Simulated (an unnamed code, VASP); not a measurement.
# One calculation of CsBr, two programs

Contents of INCAR:

```
ALGO = Fast ; EDIFF = 1E-7
ENCUT = 520 ; GGA = PE
ISIF = 2 ; ISMEAR = 0
LASPH = T ; LCHARG = F
LREAL = F ; LWAVE = F
NBANDS = 24 ; NELM = 60
PREC = Accurate ; SIGMA = 0.01
```

Contents of KPOINTS:

```
k-points
0
Gamma
  6 6 4
```

Contents of POSCAR:

```
CsBr
1.0
    6.2157315940      0.0000000000      0.0000000000
   -3.1078657970      5.3829814635      0.0000000000
    0.0000000000      0.0000000000      7.2620982629
Cs Br
2 2
Direct
    0.3333333333      0.6666666667     -0.0625094283
    0.6666666667      0.3333333333      0.4374905717
    0.3333333333      0.6666666667      0.4375094283
    0.6666666667      0.3333333333      0.9375094283
```

Input for the unnamed code:

```yaml
crystal:
  lattice:
    - [6.215731594, 0.0, 0.0]
    - [-3.107865797, 5.3829814635, 0.0]
    - [0.0, 0.0, 7.2620982629]
  atoms:
    - { symbol: Cs, position: [0.3333333333, 0.6666666667, -0.0625094283] }
    - { symbol: Cs, position: [0.6666666667, 0.3333333333, 0.4374905717] }
    - { symbol: Br, position: [0.3333333333, 0.6666666667, 0.4375094283] }
    - { symbol: Br, position: [0.6666666667, 0.3333333333, 0.9375094283] }
kpoints:
  mp_grid: { grid: [6, 6, 4] }
hamiltonian:
  xc: pbe
scf:
  occupations: { method: fixed }
output:
  optics: { e_range: [0, 18], de: 0.05, sigma: 0.1, bands: auto }
```

Alike in both runs: task single point; functional PBE; k mesh 6 × 6 × 4; no spin polarisation.

```csv
,VASP,unnamed code
version,VASP 6.6.1,unnamed code
potentials or method,"VASP PAW PBE potentials, release 64 (Cs_sv, Br)","plane waves, PAW"
plane-wave cutoff (eV),520,420
occupations,"gaussian, width 0.01 eV",fixed
valence electrons in the cell,32,32
```

```csv
,VASP,unnamed code,unnamed code less VASP
gap on the k mesh at the Fermi level (eV),4.06,4.07,+0.008
```

The unnamed code warned: «structure_snapped_to_symmetry».

Caveats: spin-orbit coupling is left out, which moves the levels of the heavy elements. As with any semilocal functional, this PBE gap is likely too small. A k mesh can miss the band edges.

Run times:

|  | unnamed code | VASP |
| --- | --- | --- |
| wall time | 102 s | not given |
| run on | 4 threads | 1 core |
| processor | Arm Neoverse N1 | AMD EPYC 9R45 (Zen 5) |
| launch command | `dft run input.yaml --threads 4 --pin off --max-ram 3686MiB --backend cpu --events-out ev --progress --plain --runs-dir out` | `mpirun -np 1 vasp_std > vasp.out` |

Each run was timed once on a shared host, so it is rough. A time includes anything else that the run computed. The unnamed code was a development build. These times show the scale of the cost.
